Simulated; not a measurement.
Method: DFT PBE, scalar-relativistic, plane waves, PAW. All cells share a 420 eV cutoff and Γ-centred k meshes spaced at most about 0.3 Å⁻¹ (about 0.25 or finer for metals, 2π included). No spin polarisation.

Temperature and zero-point effects are left out.

Compare these two cells of BaSi4, each relaxed at this level.

A.

```cif
data_structure
_symmetry_space_group_name_H-M 'I4/mmm'
_symmetry_Int_Tables_number 139
_cell_length_a 3.6606
_cell_length_b 3.6606
_cell_length_c 15.6205
_cell_angle_alpha 90.000
_cell_angle_beta 90.000
_cell_angle_gamma 90.000
_cell_volume 209.31
loop_
_atom_site_label
_atom_site_type_symbol
_atom_site_symmetry_multiplicity
_atom_site_Wyckoff_symbol
_atom_site_fract_x
_atom_site_fract_y
_atom_site_fract_z
_atom_site_occupancy
Ba1 Ba 2 a 0.00000 0.00000 0.00000 1
Si1 Si 4 e 0.00000 0.00000 0.34732 1
Si2 Si 4 e 0.50000 0.50000 0.30365 1
```

B.

```cif
data_structure
_symmetry_space_group_name_H-M 'P4/mmm'
_symmetry_Int_Tables_number 123
_cell_length_a 5.4672
_cell_length_b 5.4672
_cell_length_c 4.4885
_cell_angle_alpha 90.000
_cell_angle_beta 90.000
_cell_angle_gamma 90.000
_cell_volume 134.16
loop_
_atom_site_label
_atom_site_type_symbol
_atom_site_symmetry_multiplicity
_atom_site_Wyckoff_symbol
_atom_site_fract_x
_atom_site_fract_y
_atom_site_fract_z
_atom_site_occupancy
Ba1 Ba 1 c 0.50000 0.50000 0.00000 1
Si1 Si 4 m 0.29865 0.00000 0.50000 1
```

Question: Which would you expect to be lower, and how large is the difference?

Answer: A is lower, by 84 meV/atom. A has space group I4/mmm (No. 139), 20.9 Å³/atom and no gap on its mesh; B has space group P4/mmm (No. 123), 26.8 Å³/atom and no gap. Counting Si atoms around Ba (those within 1.25 times the shortest such distance or 1.15 times the sum of covalent radii, 1.27 where that leaves under three; a plus sign parts nearer from farther groups), A has Ba 2+8 and B has Ba 16. A holds Si–Si pairs (shortest 2.36 Å); B holds Si–Si nets (shortest 2.20 Å). The denser one is the lower, and pressure would at first widen the difference. Even the lower one lies +0.04 eV/atom against the reference forms of the elements (uncorrected), so neither is stable at this level. Both come from invented guesses.

Cells relaxed within their symmetry can be saddle points.
